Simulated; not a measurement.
# TiSe (F-43m): single point with PBE

Aim: the single point of TiSe with PBE.

All numbers are computed with an electronic-structure code; they aren't measurements. Logs are shortened: lines on timing, memory, paths and dates and some standing lists are left out, and cuts for length are marked.

## 1. Starting point

Symmetry: F-43m, No. 216, cubic system. The conventional cell has a = 6.206 Å, b = 6.206 Å, c = 6.206 Å, α = 90.00°, β = 90.00°, γ = 90.00°. Ti (site symmetry -43m) is surrounded by 4 Se at 2.69 Å. Se (site symmetry -43m) is surrounded by 4 Ti at 2.69 Å.

The cell comes from a database or a generator and needn't be the stable form of this composition.

## 2. Single point, PBE

The input, input.yaml:

```yaml
crystal:
  lattice:
    - [0.0, 3.10300365, 3.10300365]
    - [3.10300365, 0.0, 3.10300365]
    - [3.10300365, 3.10300365, 0.0]
  atoms:
    - { symbol: Ti, position: [0.0, 0.0, 0.0] }
    - { symbol: Se, position: [0.25, 0.25, 0.25] }
kpoints:
  mp_grid: { grid: [5, 5, 5] }
scf:
  occupations: { method: fermi_dirac, width: 0.04 }
hamiltonian:
  xc: pbe
  pseudopotentials: { kind: all_electron, lapw: { basis_error: 0.002 } }
output:
  forces: true
  stress: true
  eigenvalues: true
```

Potentials or basis: all-electron LAPW, scalar-relativistic.

Launch:

```bash
> dft run input.yaml --threads 1 --pin off --max-ram 3072MiB --backend cpu --events-out ev --progress --plain --runs-dir out
```

The log of the run:

```text
Warning: RAYON_NUM_THREADS=1 ignored (pool sized by the plan → 1); use --threads N
LAPW: plane waves up to 7.545 Å⁻¹, error target 2.0e-3 eV per atom; small_component_spin mean_spin; Ti in spheres of 1.361 Å, 12 of its electrons in bands, Dirac shells []; Se in spheres of 1.327 Å, 24 of its electrons in bands, Dirac shells [] (how accurate: hamiltonian.pseudopotentials.lapw.basis_error, Limitations)
Engine: dft, aarch64-unknown-linux-gnu
Pseudopotentials: kind: all_electron
Pseudopotential: Ti, LAPW, valence charge 12, lapw/all_electron/scalar/gaussian/Ti, Koelling and Harmon's equation, gaussian nucleus
Pseudopotential: Se, LAPW, valence charge 24, lapw/all_electron/scalar/gaussian/Se, Koelling and Harmon's equation, gaussian nucleus
Functional definition: PBE
  parameter kappa = 0.804
  parameter beta = 0.06672455060314922
  exchange = pbe_x(kappa = kappa, mu = beta*pi^2/3)
  correlation = pbe_c(beta = beta)
Crystal: 2 atoms, lattice volume = 59.755 Å³
Basis set: ecut = 216.88073212635615 eV, 411 PW (Γ), exchange–correlation at level 2
Bands: 22, of which v1, the nominal top of the filled ones, is band 18 counted from 1 (17 counted from 0)
Symmetry: 24 space group operations
Space group: F-43m (ITA 216), of the structure as read, at distance tolerance 3.9e-5 Å
k-points: 10 of 125 (time reversal used)
Non-local potential: Ti, projectors of the file, none
Non-local potential: Se, projectors of the file, none
Initial density: superposition of atomic densities (chi_scale 0.1, normalization cell, long waves kept (reshape's long-wave potential 0.00 eV rms))
Initial wavefunctions: plane waves of lowest kinetic energy (no species holds an atomic orbital)
Functional: x = pbe(κ = 0.804, μ = 0.2195149727645171), c = pbe(β = 0.06672455060314922)
iter 1 solved again at ethr=1.49e-3 eV; its pass at ethr=1.00e-1 eV (dr2=5.36e-1 eV) is discarded
SCF iter   1: F=—  HF=-89359.839222 eV  |F-HF|=—  |Δ(HF+E_count)|=         —  Δρ=2.23e-2  dr2=5.38e-1  ethr=1.49e-3  ⟨swp⟩=2.0  Hψ=1437  notcnv=0
preconditioner: auto → LDOS  [insulator: Δε(μ)=0.099 eV  Ē_g=6.174 eV  σ=0.040 eV  W_gap=0.52  n_scr=14 (ndim 8)  ℏωp=15.2 eV  f_vac=0.076  D(μ)=4.39/eV (n_scr^D=58)  ε∞_Penn≈7.1  β→1.0]
iter 2 solved again at ethr=2.98e-5 eV; its pass at ethr=1.49e-3 eV (dr2=1.07e-2 eV) is discarded
SCF iter   2: F=—  HF=-89359.712136 eV  |F-HF|=—  |Δ(HF+E_count)|=   1.27e-1  Δρ=5.39e-3  dr2=1.07e-2  ethr=2.98e-5  ⟨swp⟩=2.0  Hψ=1175  notcnv=0
SCF iter   3: F=—  HF=-89359.741253 eV  |F-HF|=—  |Δ(HF+E_count)|=         —  Δρ=3.31e-3  dr2=1.46e-2  ethr=2.96e-5  ⟨swp⟩=3.0  Hψ=766  notcnv=0
the basis was enlarged: its passes take 111.0 KiB over the memory plan, 1 of 1 planned eigensolver slots
SCF iter   4: F=—  HF=-89359.736409 eV  |F-HF|=—  |Δ(HF+E_count)|=   4.84e-3  Δρ=4.01e-4  dr2=5.85e-5  ethr=2.96e-5  ⟨swp⟩=2.1  Hψ=685  notcnv=0
SCF iter   5: F=—  HF=-89359.736377 eV  |F-HF|=—  |Δ(HF+E_count)|=   3.16e-5  Δρ=2.51e-4  dr2=6.88e-5  ethr=1.62e-7  ⟨swp⟩=3.0  Hψ=742  notcnv=0
SCF iter   6: F=—  HF=-89359.736243 eV  |F-HF|=—  |Δ(HF+E_count)|=   1.35e-4  Δρ=9.70e-5  dr2=9.90e-6  ethr=1.62e-7  ⟨swp⟩=2.1  Hψ=684  notcnv=0
SCF iter   7: F=—  HF=-89359.736230 eV  |F-HF|=—  |Δ(HF+E_count)|=   1.21e-5  Δρ=1.82e-5  dr2=3.68e-7  ethr=2.75e-8  ⟨swp⟩=2.7  Hψ=690  notcnv=0
SCF iter   8: F=-89359.736230 eV  HF=-89359.736230 eV  |F-HF|=1.58e-8  |Δ(HF+E_count)|=   3.88e-7  Δρ=3.68e-6  dr2=1.74e-8  ethr=1.02e-9  ⟨swp⟩=3.0  Hψ=702  notcnv=0
SCF 1 converged in 8 iterations: F = -89359.736230 eV  dr2 = 1.74e-8
SCF converged after 8 iterations
Free energy (F): -89359.736230 eV
Harris-Foulkes:  -89359.736230 eV  (|F-HF|=1.58e-8)
Internal energy: -89359.712135 eV  (E = F + TS)
E sigma→0 (E₀):  -89359.724183 eV
Entropy (-TS):   -0.024095 eV (-12.047 meV/atom)
Fermi energy:    7.389532 eV
--- Per-component energies (eV) ---
  E_band       = -1896.101242
  E_kinetic    = 91139.861106
  E_xc         = -3541.527435
  E_electrostatic = -176958.045806  (all electrons and nuclei)
  E_smearing   = -0.024095  (= −TS)
  E_closure    = 0.000000  (closes the sum)
  E_atoms      = -89348.793058  (free atoms, spherical and without spin; not in F)
  Σ components = -89359.736230   (vs F -89359.736230, Δ=0.00e0)
  Basis errors (estimates in eV, not in F): energy 7.5e-4 per atom: plane waves 7.0e-4 (4.3e-4 summed), levels above the bands 2.8e-23, relativity 1.6e-8, radial functions 5.1e-5, core shells 1.5e-7; eigenvalues (radial functions only) 1.7e-6; not estimated: angular momenta, meshes, grids; target (lapw.basis_error) 2.0e-3; muffin-tin radii Ti 1.361 Å, Se 1.327 Å
--- Forces (eV/Å), atoms counted from 1 ---
  atom   1  Ti     0.00000000    -0.00000000    -0.00000000
  atom   2  Se    -0.00000000     0.00000000    -0.00000000
  max |Σ_I F_I| component: 1.85e-17 eV/Å
--- Stress (GPa, compression-positive) ---
       -9.994184       0.000000      -0.000000
        0.000000      -9.994184      -0.000000
       -0.000000      -0.000000      -9.994184
  P = ⅓ Tr σ = -9.9942 GPa (-99.942 kbar)
--- Band table (eV; the first three rows and the last of 10) ---
  k-point 0: bands = ["-201.3116", "-140.7774", "-140.7774", "-140.7774", "-50.5052", "-40.9884", "-40.9884", "-40.9884", "-40.9840", "-40.9840", "-26.7656", "-26.7656", "-26.7656", "-6.4680", "3.8030", "3.8030", "3.8030", "7.4994", "7.4994", "7.6896", "9.6385", "9.6385"]
  k-point 1: bands = ["-201.3116", "-140.7774", "-140.7774", "-140.7774", "-50.5051", "-40.9883", "-40.9883", "-40.9883", "-40.9840", "-40.9840", "-26.7692", "-26.7661", "-26.7661", "-6.3539", "3.2270", "3.8470", "3.8470", "7.4559", "7.4559", "8.4104", "9.2270", "9.3853"]
  k-point 2: bands = ["-201.3116", "-140.7774", "-140.7774", "-140.7774", "-50.5049", "-40.9883", "-40.9883", "-40.9881", "-40.9840", "-40.9840", "-26.7752", "-26.7670", "-26.7670", "-6.1603", "2.5796", "3.9049", "3.9049", "7.5687", "7.5687", "7.7503", "8.8288", "8.8288"]
  k-point 9: bands = ["-201.3116", "-140.7774", "-140.7774", "-140.7774", "-50.5048", "-40.9883", "-40.9882", "-40.9880", "-40.9840", "-40.9840", "-26.7747", "-26.7705", "-26.7687", "-6.0443", "2.8688", "3.3821", "3.8826", "6.9366", "7.3687", "7.8174", "8.1572", "8.6222"]
```

Wall time 5 s (1 thread of Arm Neoverse V1, shared host); peak memory 0.23 GiB.

What came out:

```
Free energy            : -89359.7362 eV
Pressure               : -10.0 GPa
Band gap on the k mesh : none (metal or under the smearing width)
```

Levels at points of the mesh, in eV from the Fermi level:
```
           k point  band 15  band 16  band 17  band 18  band 19  band 20  band 21  band 22
(0.00, 0.00, 0.00)    -3.59    -3.59    -3.59     0.11     0.11     0.30     2.25     2.25
```

Caveat: the k mesh is thin for a metal, which can move the energy by tens of meV per atom.
